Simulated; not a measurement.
**Formation energy of BiSe in the rocksalt structure**

The computed numbers are results of PBEsol, scalar-relativistic (no spin polarisation) in a plane-wave PAW code at 420 eV, 10×10×10 k-mesh, Gaussian smearing of 0.05 eV; PAW files: the program's generated set soft_2.

The start was a prototype's sites filled with these elements; the Crystallography Open Database holds the compound in this structure.

The structure is cubic, space group Fm-3m (No. 225). The conventional cell has a = 6.060 Å, b = 6.060 Å, c = 6.060 Å, α = 90.00°, β = 90.00°, γ = 90.00°. Bi (site symmetry m-3m) is surrounded by 6 Se at 3.03 Å. Se (site symmetry m-3m) has 6 Bi at 3.03 Å as nearest neighbours. (Neighbours are counted to 15 % beyond the shortest distance.)

The elements were computed in their standard states with the same datasets, cutoff and functional. Total energies depend on the potentials used, so only differences within one code and one set of settings carry meaning.

Energy of the relaxed cell (2 atoms, smearing extrapolated to zero): -17666.566 eV. Elements, in eV/atom: Bi -12242.001, Se -5424.207.

What is the formation energy?

[-17666.566 − (1 × -12242.001 + 1 × -5424.207)] / 2 = -0.18 eV/atom, or -17 kJ per mole of atoms.

The value is for 0 K, without zero-point energy. Uncorrected semilocal values for oxides, chalcogenides and halides often miss by tenths of an eV an atom. A negative value shows stability against the elements alone, not against other compounds or structures.

With 31 valence electrons in the calculation's cell and no magnetic order, the bands, two electrons each, can't all be full or empty: band theory demands a metal.

For elements this heavy, spin–orbit coupling would shift levels and gaps; it isn't included here. Spin polarisation wasn't tried. The relaxed cell is 4 % larger in volume than the cell of this structure in the Crystallography Open Database (26.86 Å³/atom, 1963).

The PBEsol single point behind this (2 atoms in its input) took 5.9 s on 4 threads (processor not recorded). The program was a development build.
